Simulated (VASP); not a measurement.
# LuN (Fm-3m) in VASP: a series of runs

One crystal, LuN, is run at these levels: PBE; tasks: single point.

Program: VASP 6.6.1. These are calculated values, not measurements. Logs are shortened: lines on timing, memory, paths and dates and some standing lists are left out, and cuts for length are marked.

### Step 1. The crystal as given

It takes space group Fm-3m (No. 225, cubic). Conventional cell: a = 4.762 Å, b = 4.762 Å, c = 4.762 Å, α = 90.00°, β = 90.00°, γ = 90.00°. Around Lu (site symmetry m-3m) lie 6 N at 2.38 Å. Around N (site symmetry m-3m) lie 6 Lu at 2.38 Å.

The cell was built by a generator and isn't the measured one.

### Step 2. Single point, PBE

File INCAR:

```
PREC     = Accurate       # precision mode
ENCUT    = 520            # plane-wave cutoff, eV
EDIFF    = 1E-6           # SCF threshold, eV
ISMEAR   = 0              # smearing method
SIGMA    = 0.15           # smearing width, eV
LREAL    = False          # projectors in reciprocal space
LASPH    = True           # aspherical terms in the spheres
NELM     = 100            # most SCF steps
ALGO     = Normal         # electronic algorithm
ISIF     = 2              # what is computed and relaxed
LWAVE    = False          # write WAVECAR
LCHARG   = False          # write CHGCAR
GGA      = PE             # functional
NBANDS   = 22             # bands
```

File KPOINTS:

```
Automatic mesh
0
Gamma
  18 18 18
```

File POSCAR:

```
LuN
1.0
    0.0000000000      2.3809788909      2.3809788909
    2.3809788909      0.0000000000      2.3809788909
    2.3809788909      2.3809788909      0.0000000000
Lu N
1 1
Direct
    0.5000000000      0.5000000000      0.5000000000
    0.0000000000      0.0000000000      0.0000000000
```

Potentials or basis: VASP PAW PBE potentials, release 64 (Lu, N).

Launch:

```
> cat potpaw_PBE.64/Lu/POTCAR potpaw_PBE.64/N/POTCAR > POTCAR
> mpirun -np 1 vasp_std > vasp.out
```

OUTCAR:

```text
PREC = Accurate
   ENCUT = 520
   EDIFF = 1E-6
   ISMEAR = 0
   LREAL = False
   LASPH = True
   NELM = 100
   ISIF = 2
   GGA = PE

 ion  position               nearest neighbor table
   1  0.500  0.500  0.500-   2 2.38   2 2.38   2 2.38   2 2.38   2 2.38   2 2.38
   2  0.000  0.000  0.000-   1 2.38   1 2.38   1 2.38   1 2.38   1 2.38   1 2.38

  LATTYP: Found a face centered cubic cell.
 ALAT       =     4.7619577818

  Lattice vectors:

 A1 = (   0.0000000000,   2.3809788909,   2.3809788909)
 A2 = (   2.3809788909,   0.0000000000,   2.3809788909)
 A3 = (   2.3809788909,   2.3809788909,   0.0000000000)

Analysis of symmetry for initial positions (statically):
=====================================================================
 Subroutine PRICEL returns:
 Original cell was already a primitive cell.

 Routine SETGRP: Setting up the symmetry group for a
 face centered cubic supercell.

 Subroutine GETGRP returns: Found 48 space group operations
 (whereof 48 operations were pure point group operations)
 out of a pool of 48 trial point group operations.

The static configuration has the point symmetry O_h .

Analysis of symmetry for dynamics (positions and initial velocities):
=====================================================================
 Subroutine PRICEL returns:
 Original cell was already a primitive cell.

 Routine SETGRP: Setting up the symmetry group for a
 face centered cubic supercell.

 Subroutine GETGRP returns: Found 48 space group operations
 (whereof 48 operations were pure point group operations)
 out of a pool of 48 trial point group operations.

The dynamic configuration has the point symmetry O_h .

 Subroutine INISYM returns: Found 48 space group operations
 (whereof 48 operations are pure point group operations),
 and found     1 'primitive' translations

----------------------------------------------------------------------------------------

                                     Primitive cell

  volume of cell :      26.9958

  direct lattice vectors                    reciprocal lattice vectors
     0.000000000  2.380978891  2.380978891    -0.209997662  0.209997662  0.209997662
     2.380978891  0.000000000  2.380978891     0.209997662 -0.209997662  0.209997662
     2.380978891  2.380978891  0.000000000     0.209997662  0.209997662 -0.209997662

  length of vectors
     3.367212639  3.367212639  3.367212639     0.363726620  0.363726620  0.363726620

  position of ions in fractional coordinates (direct lattice)
     0.500000000  0.500000000  0.500000000
     0.000000000  0.000000000  0.000000000

  ion indices of the primitive-cell ions
   primitive index   ion index
                 1           1
                 2           2

----------------------------------------------------------------------------------------

 KPOINTS: Automatic mesh

Automatic generation of k-mesh.
 Grid dimensions read from file:
 generate k-points for:   18   18   18

 Generating k-lattice:

  Cartesian coordinates                     Fractional coordinates (reciprocal lattice)
    -0.011666537  0.011666537  0.011666537     0.055555556  0.000000000  0.000000000
     0.011666537 -0.011666537  0.011666537     0.000000000  0.055555556  0.000000000
     0.011666537  0.011666537 -0.011666537     0.000000000  0.000000000  0.055555556

  Length of vectors
     0.020207034  0.020207034  0.020207034

  Shift w.r.t. Gamma in fractional coordinates (k-lattice)
     0.000000000  0.000000000  0.000000000

 Subroutine IBZKPT returns following result:
 ===========================================

 Found    195 irreducible k-points:

 Following reciprocal coordinates:
            Coordinates               Weight
  0.000000  0.000000  0.000000      1.000000
  0.055556  0.000000  0.000000      8.000000
  0.111111  0.000000  0.000000      8.000000
  0.166667  0.000000  0.000000      8.000000
  0.222222  0.000000  0.000000      8.000000
  0.277778  0.000000  0.000000      8.000000
[... 16 lines left out ...]
 -0.277778  0.055556  0.000000     24.000000
 -0.222222  0.055556  0.000000     24.000000
 [... further k-points ...]
   k-points           NKPTS =    195   k-points in BZ     NKDIM =    195   number of bands    NBANDS=     22
   number of dos      NEDOS =    301   number of ions     NIONS =      2
   total plane-waves  NPLWV =  21952
   dimension x,y,z NGX =    28 NGY =   28 NGZ =   28
   dimension x,y,z NGXF=    56 NGYF=   56 NGZF=   56
   ions per type =               1   1
   NGX,Y,Z   is equivalent  to a cutoff of  13.82, 13.82, 13.82 a.u.
   NGXF,Y,Z  is equivalent  to a cutoff of  27.65, 27.65, 27.65 a.u.
 SYSTEM =  unknown system
   PREC   = accura    normal or accurate (medium, high low for compatibility)
   ISTART =      0    job   : 0-new  1-cont  2-samecut
   ICHARG =      2    charge: 1-file 2-atom 10-const
   ISPIN  =      1    spin polarized calculation?
   LNONCOLLINEAR =      F non collinear calculations
   LSORBIT =      F    spin-orbit coupling
   LASPH  =      T    aspherical Exc in radial PAW
   ENCUT  =  520.0 eV  38.22 Ry    6.18 a.u.   6.26  6.26  6.26*2*pi/ulx,y,z
   NELM   =    100;   NELMIN=  2; NELMDL= -5     # of ELM steps
   EDIFF  = 0.1E-05   stopping-criterion for ELM
   LREAL  =      F    real-space projection
   EDIFFG = 0.1E-04   stopping-criterion for IOM
   NSW    =      0    number of steps for IOM
   IBRION =     -1    ionic relax: 0-MD 1-quasi-New 2-CG
   NFREE  =      0    steps in history (QN), initial steepest desc. (CG)
   ISIF   =      2    stress and relaxation
   ISYM   =      2    0-nonsym 1-usesym 2-fastsym
   POTIM  = 0.5000    time-step for ionic-motion
   TEBEG  =    0.0;   TEEND  =   0.0 temperature during run
   PSTRESS=    0.0 pullay stress
   NELECT =      30.0000    total number of electrons
   NUPDOWN=      -1.0000    fix difference up-down
   EMIN   =  10.00;   EMAX   =-10.00  energy-range for DOS
   EFERMI =   0.00;   METHOD = LEGACY
   ISMEAR =     0;   SIGMA  =   0.15  broadening in eV -4-tet -1-fermi 0-gaus
   EFERMI_NEDOS =   21; number of points for ismear=-14 and -15
   IALGO  =     38    algorithm
   IMIX   =      4    mixing-type and parameters
     AMIX     =   0.40;   BMIX     =  1.00
     AMIX_MAG =   1.60;   BMIX_MAG =  1.00
  volume/ion in A,a.u.               =      13.50        91.09
  Fermi-wavevector in a.u.,A,eV,Ry     =   1.695703  3.204413 39.122295  2.875408
  Thomas-Fermi vector in A             =   2.776699
   LORBIT       =      0    0 simple, 1 ext, 2 COOP (PROOUT), +10 PAW based schemes
   GGA     = PE    functional components
   LHFCALC =     F    Hartree Fock is set to
   AEXX    =    0.0000 exact exchange contribution
   IVDW    =     0    specifies the selected vdW correction
   LEPSILON=     F    determine dielectric tensor
   LRPA    =     F    only Hartree local field effects (RPA)
 non-spin polarized calculation
 Gauss-broadening in eV      SIGMA  =   0.15
  energy-cutoff  :      520.00
  volume of cell :       27.00
 maximum number of plane-waves:       745
 NGX is ok and might be reduce to    28
   NGX = 13   NGY = 13   NGZ = 13

 number of electron      29.9999997 magnetization

 Free energy of the ion-electron system (eV)
  ---------------------------------------------------
  ext. energy  EPLUGINS =         0.00000000
  ---------------------------------------------------
  free energy    TOTEN  =       -16.39736439 eV

  energy without entropy =      -16.39685662  energy(sigma->0) =      -16.39711051

 E-fermi :   3.5549     XC(G=0): -12.4704

 val. band max:        3.5264699721   @ k =   0.4444   0.4444   0.0000
 cond. band min:       3.5626648183   @ k =   0.0000   0.0000   0.0000
 fundamental gap:      0.0361948462
 Fermi energy:         3.5549160838

 k-point     1 :       0.0000    0.0000    0.0000
  band No.  band energies     occupation
      1     -51.0842      2.00000
      2     -21.5273      2.00000
      3     -21.5273      2.00000
      4     -21.5273      2.00000
      5     -10.4663      2.00000
      6      -0.0784      2.00000
[... 14 lines left out ...]
     21       8.9925      0.00000
     22      15.3121      0.00000

 k-point     2 :       0.0556    0.0000    0.0000
  band No.  band energies     occupation
      1     -51.0828      2.00000
      2     -21.5554      2.00000
      3     -21.5295      2.00000
      4     -21.5295      2.00000
      5     -10.4088      2.00000
      6      -0.0908      2.00000
[... 14 lines left out ...]
     21       9.1719      0.00000
     22      15.5366      0.00000

 k-point     3 :       0.1111    0.0000    0.0000
  band No.  band energies     occupation
      1     -51.0787      2.00000
      2     -21.6349      2.00000
      3     -21.5360      2.00000
      4     -21.5359      2.00000
      5     -10.2430      2.00000
      6      -0.1305      2.00000
[... 14 lines left out ...]
     21       9.6656      0.00000
     22      16.1708      0.00000

 k-point     4 :       0.1667    0.0000    0.0000
  band No.  band energies     occupation
      1     -51.0725      2.00000
      2     -21.7537      2.00000
      3     -21.5457      2.00000
      4     -21.5457      2.00000
      5      -9.9870      2.00000
      6      -0.2075      2.00000
[... 14 lines left out ...]
     21      10.3777      0.00000
     22      17.0981      0.00000

 k-point     5 :       0.2222    0.0000    0.0000
  band No.  band energies     occupation
      1     -51.0649      2.00000
      2     -21.8947      2.00000
      3     -21.5577      2.00000
      4     -21.5577      2.00000
      5      -9.6683      2.00000
      6      -0.3490      2.00000
[... 417 lines left out ...]
 k-point    22 :      -0.3333    0.0556    0.0000
  band No.  band energies     occupation
      1     -51.0462      2.00000
      2     -22.2033      2.00000
      3     -21.6129      2.00000
      4     -21.5786      2.00000
      5      -8.8820      2.00000
      6      -1.0680      2.00000
[... 14 lines left out ...]
     21      13.6482      0.00000
     22      17.6489      0.00000

 k-point    23 :      -0.2778    0.0556    0.0000
  band No.  band energies     occupation
      1     -51.0534      2.00000
      2     -22.0830      2.00000
      3     -21.6029      2.00000
      4     -21.5650      2.00000
      5      -9.1951      2.00000
      6      -0.7136      2.00000
[... 14 lines left out ...]
     21      12.8480      0.00000
     22      18.3603      0.00000

 k-point    24 :      -0.2222    0.0556    0.0000
  band No.  band energies     occupation
      1     -51.0613      2.00000
      2     -21.9452      2.00000
      3     -21.5897      2.00000
      4     -21.5516      2.00000
      5      -9.5313      2.00000
      6      -0.4316      2.00000
[... 14 lines left out ...]
     21      11.9786      0.00000
     22      18.4179      0.00000

 [... further k-points ...]
[... 5 lines left out ...]
  --------------------------------------------------------------------------------------
  -------------------------------------------------------------------------------------
  Total        0.1601092      0.1601092      0.1601092      0.0000000     -0.0000000     -0.0000000
  in kB        9.5023304      9.5023304      9.5023304      0.0000000     -0.0000000     -0.0000000
  external PRESSURE =       9.5023304 kB  Pullay stress =       0.0000000 kB

 VOLUME and BASIS-vectors are now :
 -----------------------------------------------------------------------------
  energy-cutoff  :      520.00
  volume of cell :       27.00
      direct lattice vectors                 reciprocal lattice vectors
     0.000000000  2.380978891  2.380978891    -0.209997662  0.209997662  0.209997662
     2.380978891  0.000000000  2.380978891     0.209997662 -0.209997662  0.209997662
     2.380978891  2.380978891  0.000000000     0.209997662  0.209997662 -0.209997662

 POSITION                                       TOTAL-FORCE (eV/Angst)
 -----------------------------------------------------------------------------------
      2.38098      2.38098      2.38098         0.000000      0.000000     -0.000000
      0.00000      0.00000      0.00000         0.000000     -0.000000      0.000000
 -----------------------------------------------------------------------------------
    total drift:                                0.000000      0.000000      0.000000

  FREE ENERGIE OF THE ION-ELECTRON SYSTEM (eV)
  ---------------------------------------------------
  free  energy   TOTEN  =       -16.3973643933 eV

  energy  without entropy=      -16.3968566249  energy(sigma->0) =      -16.39711051
```

It took 6.6 min on 1 thread of AMD EPYC 7R43 (Zen 3), shared host; peak memory 0.23 GiB.

Results:

```yaml
Free_energy: -16.3974 eV
Pressure: 1.0 GPa
Band_gap_on_the_k_mesh: none (metal or under the smearing width)
```

Levels at points of the mesh, in eV from the Fermi level:
| k point | band 11 | band 12 | band 13 | band 14 | band 15 | band 16 | band 17 | band 18 | band 19 | band 20 |
| --- | --- | --- | --- | --- | --- | --- | --- | --- | --- | --- |
| (0.00, 0.00, 0.00) | -3.28 | -3.28 | 0.01 | 0.01 | 0.01 | 3.18 | 3.18 | 3.18 | 3.36 | 5.44 |
| (0.50, 0.00, 0.00) | -3.30 | -3.27 | -3.27 | -2.76 | -2.76 | 5.95 | 6.65 | 6.88 | 6.88 | 11.17 |
| (0.50, 0.50, 0.00) | -3.33 | -3.32 | -2.41 | -0.65 | -0.65 | -0.10 | 7.45 | 7.54 | 8.72 | 8.72 |

The run has no spin-orbit coupling, so splittings on Lu are missing.

### Step 3. Single point, PBE

File INCAR:

```
SYSTEM = LuN
ALGO     = Normal         ! electronic algorithm
EDIFF    = 1E-7           ! SCF threshold, eV
ENCUT    = 520            ! plane-wave cutoff, eV
GGA      = PE             ! functional
ISIF     = 2              ! what is computed and relaxed
ISMEAR   = 0              ! smearing method
LASPH    = .TRUE.         ! aspherical terms in the spheres
LCHARG   = .FALSE.        ! write CHGCAR
LREAL    = .FALSE.        ! projectors in reciprocal space
LWAVE    = .FALSE.        ! write WAVECAR
NBANDS   = 22             ! bands
NELM     = 100            ! most SCF steps
PREC     = Accurate       ! precision mode
SIGMA    = 0.1            ! smearing width, eV
```

File KPOINTS:

```
k-points
0
G
  16 16 16
  0 0 0
```

POSCAR is that of step 2.

Potentials or basis: VASP PAW PBE potentials, release 64 (Lu, N).

Launch:

```
> cat potpaw_PBE.64/Lu/POTCAR potpaw_PBE.64/N/POTCAR > POTCAR
> mpirun -np 1 vasp_std > vasp.out
```

Run time: 5.5 min. Hardware: 1 thread of AMD EPYC 7R43 (Zen 3), shared host; peak memory 0.21 GiB.

Results (log left out):

| Quantity | Value |
| --- | --- |
| Free energy | -16.3972 eV |
| Pressure | 1.0 GPa |
| Band gap on the k mesh | none (metal or under the smearing width) |

Levels at points of the mesh, in eV from the Fermi level:
```csv
k point,band 13,band 14,band 15,band 16,band 17,band 18
"(0.00, 0.00, 0.00)",0.04,0.04,0.04,3.22,3.22,3.22
"(0.50, 0.00, 0.00)",-3.24,-2.73,-2.73,5.98,6.68,6.91
"(0.50, 0.50, 0.00)",-2.37,-0.62,-0.62,-0.06,7.48,7.57
```

The run has no spin-orbit coupling, so splittings on Lu are missing.
